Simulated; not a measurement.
This run works on a generated trial structure, not on a known crystal.

Input and command of a plane-wave DFT calculation:

```yaml
crystal:
  lattice:
    - [2.7051212665, -8.1151866673, 0.0]
    - [2.7051212665, 8.1151866673, 0.0]
    - [0.0, 0.0, 4.9805393297]
  atoms:
    - { symbol: Sn, position: [0.334493631, 0.665506369, 0.7624177164] }
    - { symbol: Sn, position: [0.665506369, 0.334493631, 0.7624177164] }
    - { symbol: Sn, position: [0.1663133885, 0.8336866115, 0.2320349314] }
    - { symbol: Sn, position: [0.8336866115, 0.1663133885, 0.2320349314] }
    - { symbol: Sn, position: [0.5, 0.5, 0.2331635106] }
    - { symbol: Ge, position: [0.0, 0.0, 0.7995174478] }
    - { symbol: O, position: [0.5, 0.0, 0.9983859704] }
    - { symbol: O, position: [0.1636124491, 0.3259072543, 0.9954104513] }
    - { symbol: O, position: [0.8363875509, 0.6740927457, 0.9954104513] }
    - { symbol: O, position: [0.0, 0.5, 0.9983859704] }
    - { symbol: O, position: [0.6740927457, 0.8363875509, 0.9954104513] }
    - { symbol: O, position: [0.3259072543, 0.1636124491, 0.9954104513] }
basis:
  ecutwfc: 420
kpoints:
  mp_grid: { grid: [8, 8, 8] }
hamiltonian:
  xc: pbe
scf:
  occupations: { method: gaussian, width: 0.02 }
output:
  forces: true
  stress: true
  eigenvalues: true
  write_density: true
  write_potential: true
  elf: true
  volumetric_format: npy
relax:
  adjacent_minimum: "off"
  f_tol: 0.01
  max_steps: 80
  cell: { stress_tol: 0.05 }
```

```bash
dft run input.yaml --threads 4 --pin off --max-ram 8192MiB --backend cpu --events-out ev --progress --plain --runs-dir out
```

Processor: Arm Neoverse V1, 4 threads, on a host shared with other jobs.

Task: Estimate time, memory and problem size.

Result: About 6.1 min, peak memory 1.5 GiB. It solves 72 bands at 105 k points (after reduction by symmetry) with about 4299 plane waves (on the last cell), in 41 SCF iterations over 6 ionic steps.
